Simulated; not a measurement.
## LiB: from a trial structure to a relaxed crystal

Level of theory: DFT PBE, scalar-relativistic, plane waves, PAW. Cutoff 420 eV, Γ-centred k mesh, Gaussian smearing, no spin polarisation in the final step.

The start puts LiB on the sites of a reported ScTe cell (P6_3/mmc, No. 194), with Li in place of Sc, B in place of Te, at a guessed volume.

```xyz
8
Lattice="3.1166 0.0000 0.0000 -1.5583 2.6990 0.0000 0.0000 0.0000 10.3472" Properties=species:S:1:pos:R:3 pbc="T T T"
Li    0.0000    1.7994    6.3977
Li    1.5583    0.8997    1.2241
Li    0.0000    1.7994    9.1232
Li    1.5583    0.8997    3.9495
B     0.0000    1.7994    2.5868
B     1.5583    0.8997    7.7604
B     0.0000    0.0000    0.0000
B     0.0000    0.0000    5.1736
```

Cell and atoms relax at zero pressure; the relaxation can't lower the symmetry of the start.

The zero of energy is the elements' standard structures at the same level; no fitted shifts are applied.

Problem. Describe the relaxed structure.

Solution. It keeps P6_3/mmc (No. 194), but not the shape of the type it started on. Conventional cell: a = 2.185 Å, c = 15.220 Å. Li has 6 Li at 2.18 Å and 6 B at 2.28 Å; B on Wyckoff site c (2 atoms of the primitive cell) is coordinated by 6 B at 2.18 Å and 6 Li at 2.28 Å; around B on Wyckoff site a (2 atoms of the primitive cell) lie 6 B at 2.18 Å and 6 Li at 2.28 Å.

Space group P6_3/mmc (No. 194). a = 2.185 Å, b = 2.185 Å, c = 15.220 Å, α = 90.00°, β = 90.00°, γ = 120.00°
```tsv
atom	site	symmetry	x	y	z
Li	4f	3m.	0.3333	0.6667	0.6250
B	2c	-6m2	0.3333	0.6667	0.2500
B	2a	-3m.	0.0000	0.0000	0.0000
```

Problem. What are its volume, energy, density and gap?

Solution. The volume per atom is 7.87 Å³. The density is 1.87 g/cm³. The energy over the elements is 0.84 eV/atom and the gap on the 18×18×4 mesh is 0 eV (a metal).

The final run used a 18×18×4 mesh on its 8-atom cell and 0.10 eV smearing. For metals, differences of a few meV/atom aren't resolved. Symmetry constrained the relaxation, so the result can be a saddle point.

Cost: 3 runs of about 2.2 core-minutes in all, on Intel Xeon Platinum 8375C (Ice Lake) (shared hosts).